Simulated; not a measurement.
Level of theory: DFT PBE, scalar-relativistic, plane waves, PAW. All cells share a 420 eV cutoff and Γ-centred k meshes spaced at most about 0.3 Å⁻¹ (about 0.25 or finer for metals, 2π included). No spin polarisation in the final relaxations.

Temperature and zero-point effects are left out. All come from trial cells, and lower structures may exist.

Question: These unrelaxed guesses for InTe₄ are each relaxed within their symmetry. Order them by the energy at which they end, lowest first.
A.

```
In Te
1.0
    -3.74883    3.74883    3.74883
     3.74883   -3.74883    3.74883
     3.74883    3.74883   -3.74883
In Te
1 4
Cartesian
  0.0000 0.0000 0.0000
  1.2896 1.2896 1.2896
  -2.4592 2.4592 2.4592
  2.4592 2.4592 -2.4592
  2.4592 -2.4592 2.4592
```

B.

```
In Te
1.0
     5.83825    0.00000    0.00000
    -2.91912    5.05607    0.00000
     0.00000    0.00000    5.34601
In Te
1 4
Direct
  0.00000 0.00000 0.50000
  0.50000 0.00000 0.00000
  0.00000 0.50000 0.00000
  0.50000 0.50000 0.00000
  0.00000 0.00000 0.00000
```

C.

```
In Te
1.0
     4.38198    0.00000    0.00000
     0.00000    4.38198    0.00000
     0.00000    0.00000    8.85319
In Te
1 4
Cartesian
  2.1910 2.1910 4.4266
  2.1910 2.1910 7.6774
  2.1910 2.1910 1.1758
  0.0000 0.0000 1.3307
  0.0000 0.0000 7.5225
```

Answer: C (ends in P4/mmm, 0 meV/atom), A (ends in I-43m, 176 meV/atom), B (ends in P6/mmm, 229 meV/atom). Even the lowest end lies +0.07 eV/atom against the elements.

Weakly bound directions are ill-defined at this level, which has no dispersion term (P4/mmm), and this can change margins and order among such cells. These runs have no spin–orbit coupling, which can matter for Te. In P4/mmm, I-43m, P6/mmm an odd number of electrons in the primitive cell allows no gap without spin; a larger cell or a magnetic state could open one. A magnetic state wasn't ruled out in cells without spin, among them P4/mmm, I-43m, P6/mmm. Cells relaxed within their symmetry can be saddle points. Some structure types and database cells were kept out of the candidates from the start, so a known form may be missing.

Timing: 3 of the runs behind this (PBE cell relaxation; inputs of 5 atoms) took 33 s to 2.2 min of wall time each, on one thread of Intel Xeon 6975P-C (Granite Rapids). Launch command: `dft run input.yaml --threads 1 --pin off --max-ram 2560MiB --backend cpu --events-out ev --progress --plain --runs-dir out`. The hosts were shared with other jobs. The program was a development build.
